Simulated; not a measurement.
Theory: DFT PBE, scalar-relativistic, plane waves, PAW. Settings of the last relaxation (12-atom cell): 420 eV, 6×6×6 k points, Gaussian smearing of 0.02 eV, no spin polarisation.

Formation energies are uncorrected and count from the elements' standard states at the same level.

Question: Find a candidate trigonal semiconductor that holds Sn and 2 more elements, with a gap near 0.7 eV, a formation energy near −0.63 eV/atom and a density near 4.49 g/cm³, in a cell of 12 atoms.

Answer: HfSn₃S₈, space group R-3m (No. 166). Hf is surrounded by 6 S at 2.58 Å; Sn is surrounded by 6 S at 2.60–2.61 Å; S on a site of symmetry 3m has 3 Sn at 2.60 Å; S on a site of symmetry m is surrounded by 1 Hf at 2.58 Å and 2 Sn at 2.61 Å.

```
Hf Sn S
1.0
     3.73506    2.15644    6.04792
    -3.73506    2.15644    6.04792
     0.00000   -4.31288    6.04792
Hf Sn S
1 3 8
Direct
  0.50000 0.50000 0.50000
  0.50000 0.00000 0.50000
  0.50000 0.50000 0.00000
  0.00000 0.50000 0.50000
  0.74647 0.74647 0.74647
  0.74507 0.26010 0.74507
  0.74507 0.74507 0.26010
  0.26010 0.74507 0.74507
  0.25353 0.25353 0.25353
  0.25493 0.73990 0.25493
  0.25493 0.25493 0.73990
  0.73990 0.25493 0.25493
```

- Volume per atom: 24.36 Å³
- Density: 4.49 g/cm³
- Formation energy: −0.626 eV/atom
- Gap on the 6×6×6 mesh of the 12-atom cell: 0.72 eV

The cell was found from a structure generator's guess, not taken from experiment. The answer needn't be unique; the calculation gave this one.

Spin–orbit coupling, which can matter for Hf, is left out. Kohn–Sham gaps at this level usually fall short of measured ones. The reference form of S is held partly by dispersion forces, which this level lacks. Symmetry constrained the relaxation, so the result can be a saddle point. Another cell of HfSn3S8 relaxed alike, in P-3m1, lies 56 meV/atom lower, so this cell isn't the stable form at this level.

Wall times with 12 atoms in the input, where recorded: PBE single point, 14 s; PBE cell relaxation (2 runs), 34 s to 3 min each. They ran on one thread of Intel Xeon 6975P-C (Granite Rapids). Launch command: `dft run input.yaml --threads 1 --pin off --max-ram 2560MiB --backend cpu --events-out ev --progress --plain --runs-dir out`. The times give a sense of scale, and aren't a controlled comparison. The hosts were shared, so the times are rough. The program was a development build.
